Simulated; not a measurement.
CsBr in the rocksalt structure (r2SCAN geometry), in the program:

```cif
data_structure
_symmetry_space_group_name_H-M 'P 1'
_symmetry_Int_Tables_number 1
_cell_length_a 5.1717
_cell_length_b 5.1717
_cell_length_c 5.1717
_cell_angle_alpha 60.000
_cell_angle_beta 60.000
_cell_angle_gamma 60.000
_cell_volume 97.81
loop_
_atom_site_label
_atom_site_type_symbol
_atom_site_fract_x
_atom_site_fract_y
_atom_site_fract_z
_atom_site_occupancy
Cs1 Cs 0.00000 0.00000 0.00000 1
Br1 Br 0.50000 0.50000 0.50000 1
```

G0W0@PBE with 367 empty bands, a screening cutoff of 140 eV and a 4×4×4 mesh (PAW, contour deformation) gives 6.734 eV over the mesh points, from a PBE gap of 4.349 eV; it sums over 375 bands with 339 plane waves in the screening and a wave cutoff of 420 eV. The G0W0 figures hold for the stated bands, cutoff and mesh and aren't extrapolated. (Calculated; spin-unpolarised; the phase may be known or hypothetical.)

Q: Estimate the gap with empty bands 158, screening cutoff 80 eV.

A: 6.539 eV (-0.195 eV), from a Kohn-Sham gap of 4.349 eV.

Q: Estimate the gap with starting point HSE06.

A: 7.255 eV (+0.521 eV), from a Kohn-Sham gap of 5.467 eV.

Q: Another run gave a Kohn-Sham gap of 4.349 eV and a G0W0 gap of 6.811 eV, summing over 683 bands with 645 plane waves in the screening and a wave cutoff of 420 eV. What was changed?

A: Empty bands 675, screening cutoff 210 eV. The counts of bands and plane waves show it.

The runs are scalar-relativistic, without spin-orbit coupling.

Run times: 4 timed runs behind this (inputs of 2 atoms) took 17 s to 8 min of wall time each, on 2 threads of Arm Neoverse V2. Launch command: `dft run input.yaml --threads 2 --pin off --max-ram 3686MiB --backend cpu --events-out ev --progress --plain --runs-dir out`. The hosts were shared with other jobs. The program was a development build.
